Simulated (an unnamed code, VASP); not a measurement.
# One calculation of CuO2, two programs

```xyz
3
Lattice="0.0000 2.4441 2.4441 2.4441 0.0000 2.4441 2.4441 2.4441 0.0000" Properties=species:S:1:pos:R:3 pbc="T T T"
Cu    0.0000    0.0000    0.0000
O     1.2221    1.2221    1.2221
O     3.6662    3.6662    3.6662
```

Alike in both runs: task relaxation of cell and atoms; functional PBE; k mesh 14 × 14 × 14; occupations gaussian, width 0.1 eV; no spin polarisation; Hubbard terms Cu d U = 4.0 eV.

```csv
,VASP,unnamed code
version,VASP 6.6.1,unnamed code
potentials or method,"VASP PAW PBE potentials, release 64 (Cu, O)","scalar-relativistic, plane waves, PAW"
plane-wave cutoff (eV),600,420
valence electrons in the cell,23,31
```

```csv
,VASP,unnamed code,unnamed code less VASP
"gap on the k mesh at the Fermi level, each at its own relaxed structure (eV)",none,none,-
relaxed volume (Å³/atom),9.37,9.60,+0.230
relaxed cell length with the largest relative difference (Å),3.413,3.441,+0.0277
energy change over the relaxation (meV/atom),-7,-1,+5.8
```

The programs project onto different local orbitals, so the same U acts differently. A gap of «none» marks a metal or a gap that the smearing closes. The two sets of potentials don't hold the same shells in valence. The unnamed code warned: «filled_band_counts_differ_across_k_points».

Caveats: an odd number of electrons without spin polarisation forces a metal; a magnetic or distorted state may lie lower; the run has no spin polarisation; U without spin polarisation on a metal has little footing.

How long it took:

|  | VASP | unnamed code |
| --- | --- | --- |
| wall time | not given | 36 s |
| run on | 1 core | 1 thread |
| processor | Intel Xeon Platinum 8488C (Sapphire Rapids) | Arm Neoverse V1 |
| launch command | `mpirun -np 1 vasp_std > vasp.out` | `dft run input.yaml --threads 1 --pin off --max-ram 2560MiB --backend cpu --events-out ev --progress --plain --runs-dir out` |

Each run was timed once on a shared host, so it is rough. The unnamed code's time covers its whole relaxation, of 6 steps. The unnamed code was a development build.
